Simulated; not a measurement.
Several occupations of a rock salt lattice at one composition, 6 Zr, 6 V; 12 N. Sites, in fractions of the cell -4.471 -4.471 0.000; 0.000 4.471 4.471; -4.471 4.471 -4.471 Å:

| cell | sites |
| --- | --- |
| all | N (0.00 0.00 0.50), N (0.00 0.50 0.50), N (0.17 0.33 0.83), N (0.17 0.83 0.83), N (0.33 0.17 0.17), N (0.33 0.67 0.17), N (0.50 0.00 0.50), N (0.50 0.50 0.50), N (0.67 0.33 0.83), N (0.67 0.83 0.83), N (0.83 0.17 0.17), N (0.83 0.67 0.17), V (0.50 0.00 0.00), V (0.50 0.50 0.00), V (0.83 0.67 0.67), Zr (0.17 0.83 0.33), Zr (0.67 0.83 0.33), Zr (0.83 0.17 0.67) |
| 1 | V (0.00 0.00 0.00), V (0.00 0.50 0.00), V (0.17 0.33 0.33), Zr (0.33 0.17 0.67), Zr (0.33 0.67 0.67), Zr (0.67 0.33 0.33) |
| 2 | V (0.17 0.33 0.33), V (0.33 0.67 0.67), V (0.67 0.33 0.33), Zr (0.00 0.00 0.00), Zr (0.00 0.50 0.00), Zr (0.33 0.17 0.67) |
| 3 | V (0.00 0.00 0.00), V (0.00 0.50 0.00), V (0.33 0.17 0.67), Zr (0.17 0.33 0.33), Zr (0.33 0.67 0.67), Zr (0.67 0.33 0.33) |

Each was relaxed without symmetry on coarser meshes and computed once more. These are results of an electronic-structure code, DFT PBE, scalar-relativistic, plane waves, PAW, not measurements.

Cutoff 420 eV; k points 6×6×5 on the computed 24-atom cell (Γ-centred); Gaussian smearing, width 0.10 eV; no spin polarisation.

Warren–Cowley parameters of the first shell of the sublattice with most elements (negative: unlike neighbours preferred):
| cell | V-Zr |
| --- | --- |
| 1 | 0.00 |
| 2 | -0.22 |
| 3 | 0.11 |

Forces of up to 0.08 eV/Å remain on the final mesh.

Task: Which occupation is lowest in energy, and by how much?

Result: Cell 3.
```csv
cell,E − E(lowest) (meV/atom),V (Å³/atom)
3,0.0,10.56
1,22.3,10.54
2,32.5,10.67
```

Cost: 6 runs of about 2.2 core-hours in all (earlier runs that led there not counted), on Arm Neoverse N1 (shared hosts).